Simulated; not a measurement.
# One structure, 3 elements: TiSi2, ZrSi2, HfSi2

Plane-wave DFT with scalar-relativistic PAW potentials, cutoff 420 eV, Γ-centred meshes chosen by cell and gap, Gaussian smearing with energies taken to zero width. Every cell was relaxed (cell and atoms) in a run of its own, within the symmetry of its start. Functional: PBE.

All members share space group I4_1/amd and the same sites; only the element on one set of sites changes (Ti, Zr, Hf). Members needn't be the stable form of their composition. Energies over the elements, where given, are against the elements' standard states in the same functional (H₂, N₂, O₂ and halogens uncorrected, Hg as a solid). The first member:

Space group I4_1/amd:1 (No. 141). a = 3.446 Å, b = 3.446 Å, c = 15.890 Å, α = 90.00°, β = 90.00°, γ = 90.00°
```json
{"atom": "Ti", "site": "4a", "symmetry": "-4m2", "x": "0.0000", "y": "0.0000", "z": "0.0000"}
{"atom": "Si", "site": "8e", "symmetry": "2mm.", "x": "0.0000", "y": "0.0000", "z": "0.4248"}
```

```csv
compound,V (Å³/atom),a (Å),c (Å),energy over elements (eV/atom)
TiSi2,15.72,3.446,15.890,-0.109
HfSi2,17.07,3.591,15.881,-0.181
```

Task: Predict the member with Zr.

Result: V (Å³/atom) 17.25, a (Å) 3.640, c (Å) 15.628, energy over elements (eV/atom) -0.334. Interpolating linearly in period between Ti and Hf would give 16.39 Å³/atom (5.0 % too small), with -0.145 eV/atom over the elements. Over the whole series the volume has no steady trend down the group (least for Ti); all are metallic on the mesh; binding against the elements is strongest for Zr. Hf is no larger than Zr here (17.07 against 17.25 Å³/atom), as one expects from the lanthanide contraction and relativistic shrinking of 6s.

Spin-orbit coupling is left out, which matters for the bands of heavy elements.

Time and hardware: 7 timed runs behind this (inputs of 2 to 6 atoms) needed 1.4 s to 7.5 min of wall time each (median 16 s), on 1 to 4 threads of Arm Neoverse V1 or Arm Neoverse V2 (where recorded). Launch command of the longest: `dft run input.yaml --threads 1 --pin off --max-ram 2560MiB --backend cpu --events-out ev --progress --plain --runs-dir out`. Some hosts were shared, so the times are rough. The program was a development build.
